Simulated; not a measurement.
Level of theory: DFT PBE, scalar-relativistic, plane waves, PAW. All cells share a 420 eV cutoff and Γ-centred k meshes spaced at most about 0.3 Å⁻¹ (about 0.25 or finer for metals, 2π included). No spin polarisation.

Temperature and zero-point effects are left out.

Task: Which of these relaxed structures of CdTeSe3 is the lowest in energy?
A.

```xyz
5
Lattice="5.4563 0.0000 0.0000 0.0000 5.4563 0.0000 0.0000 0.0000 6.1897" Properties=species:S:1:pos:R:3 pbc="T T T"
Cd    0.0000    0.0000    2.2489
Te    2.7282    2.7282    3.5889
Se    0.0000    2.7282    2.6657
Se    2.7282    2.7282    5.9922
Se    2.7282    0.0000    2.6657
```

B.

```xyz
5
Lattice="5.1793 0.0000 0.0000 0.0000 5.1793 0.0000 0.0000 0.0000 5.1793" Properties=species:S:1:pos:R:3 pbc="T T T"
Cd    0.0000    0.0000    0.0000
Te    2.5897    2.5897    2.5897
Se    2.5897    0.0000    0.0000
Se    0.0000    2.5897    0.0000
Se    0.0000    0.0000    2.5897
```

C.

```xyz
5
Lattice="3.0470 1.7592 4.4499 -3.0470 1.7592 4.4499 0.0000 -3.5184 4.4499" Properties=species:S:1:pos:R:3 pbc="T T T"
Cd    0.0000    0.0000    0.0000
Te    0.0000    0.0000    6.6749
Se   -1.5235    0.8796    2.2250
Se    0.0000   -1.7592    2.2250
Se    1.5235    0.8796    2.2250
```

Result: A. The next of these, C, lies 192 meV/atom higher. Forms: A P4mm; C R-3m; B cubic perovskite type, Pm-3m. Counting Se atoms around Cd and Te (those within 1.25 times the shortest such distance or 1.15 times the sum of covalent radii; a plus sign parts nearer from farther groups; the shortest distance is added where it is long for a bond): A has Cd 4, Te 1+4; C has Cd 6, Te 6 from 3.0 Å; B has Cd 6, Te 12 from 3.7 Å. All come from invented guesses.

Weakly bound directions are ill-defined at this level, which has no dispersion term (P4mm), and this can change margins and order among such cells. Spin–orbit coupling, which can matter for Te, is left out. Cells relaxed within their symmetry can be saddle points. Some types were kept out of the candidates beforehand, so the set may lack a known form.
